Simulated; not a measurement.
This guess for AlB₂Sb₃ is about to be relaxed.

```yaml
crystal:
  lattice:
    - [-1.92651, 1.92651, 8.17350]
    - [1.92651, -1.92651, 8.17350]
    - [1.92651, 1.92651, -8.17350]
  atoms:
    - { symbol: Al, position: [0.75000, 0.25000, 0.50000] }
    - { symbol: B, position: [0.41667, 0.91667, 0.50000] }
    - { symbol: B, position: [0.08333, 0.58333, 0.50000] }
    - { symbol: Sb, position: [0.66667, 0.66667, 0.00000] }
    - { symbol: Sb, position: [0.33333, 0.33333, 0.00000] }
    - { symbol: Sb, position: [0.00000, 0.00000, 0.00000] }
```

The calculation used DFT PBE, scalar-relativistic, plane waves, PAW. Cutoff 420 eV, Gaussian smearing, Γ-centred meshes. Cell and atoms relax first on a coarse mesh and then on a converged one. In between, the cell is made exact in the group found at 0.06 Å. The steps can't lower the symmetry of their start. No spin polarisation.

A guess keeps its type if space group and coordination stay and the shape of the cell changes little (axis ratios within about 15 %, angles within 6°); the volume may change.

Q: Does this structure survive the relaxation?

A: It keeps its type. The symmetry stays I-4m2 (No. 119). The volume per atom grows by 8.5 %, from 20.2 to 21.9 Å³. The shortest distance goes from 2.36 Å (Al–Sb and B–Sb) to 2.34 Å (B–Sb). The ratio c/a of the conventional cell changes by a factor of 1.03. Counting neighbours within 15 % of an atom's shortest distance, the start has Al 4, B 4, Sb 4 and the end Al 4, B 4, Sb 4.

The last run used a 12×12×12 mesh for its 6-atom cell and Gaussian smearing of 0.01 eV. Spin–orbit coupling, which can matter for Sb, is left out. A structure relaxed within its symmetry needn't be a true minimum.

Wall-clock times with 6 atoms in the input, where recorded: PBE single point, 21 s; PBE cell relaxation (2 runs), 2.1 to 10 min each. They ran on one thread of Intel Xeon at 2.5 GHz (Skylake/Cascade Lake). Launch command: `dft run input.yaml --threads 1 --pin off --max-ram 2560MiB --backend cpu --events-out ev --progress --plain --runs-dir out`. The times give a sense of scale, and aren't a controlled comparison. The hosts were shared, so the times are rough. The program was a development build.
